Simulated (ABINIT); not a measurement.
The system is AgAu.

```xyz
2
Lattice="2.9180 0.0000 0.0000 0.0000 2.9180 0.0000 0.0000 0.0000 4.1895" Properties=species:S:1:pos:R:3 pbc="T T T"
Ag    0.0000    0.0000    0.0000
Au    1.4590    1.4590    2.0948
```

The cell was built by a generator and needn't be a form met in nature.

```yaml
Program: ABINIT 10.8.3 (patched build)
Task: single point
Functional: PBE
Potentials_or_basis: JTH PAW PBE v2.0
Cutoff: 544 eV
k_mesh: 9 × 9 × 6
Occupations: fermi-dirac, width 0.05 eV
Spin: no spin polarisation
```

On this cell: pressure 0.1 GPa; largest force under 0.003 eV/Å; band gap on the k mesh none (metal or under the smearing width).

The same run follows on a disturbed copy (atoms moved at random, drawn with an rms of 0.05 Å):

```
Ag Au
1.0
     2.91800    0.00000    0.00000
     0.00000    2.91800    0.00000
     0.00000    0.00000    4.18952
Ag Au
1 1
Direct
  0.99204 0.00274 0.01126
  0.50222 0.51215 0.49325
```

Task: What changes?

Result: The energy (extrapolated to zero smearing) moves by +8.8 meV/atom; pressure 0.5 GPa; largest force 0.431 eV/Å; band gap on the k mesh none (metal or under the smearing width).

Forces on the atoms (eV/Å):
```
Ag   0.067  0.063 -0.421
Au  -0.067 -0.063  0.421
```

Stress tensor (GPa, compression positive):
```
 0.24  0.03 -0.17
 0.03  0.26 -0.16
-0.17 -0.16  1.09
```

Time and hardware: of two timed runs behind this (PBE single point; inputs of 2 atoms), the shorter took 45 s of wall time and the longer 2.5 min, on one thread of Arm Neoverse V1. Launch command: `abinit run.abi > log 2>&1`. The hosts were shared with other jobs.
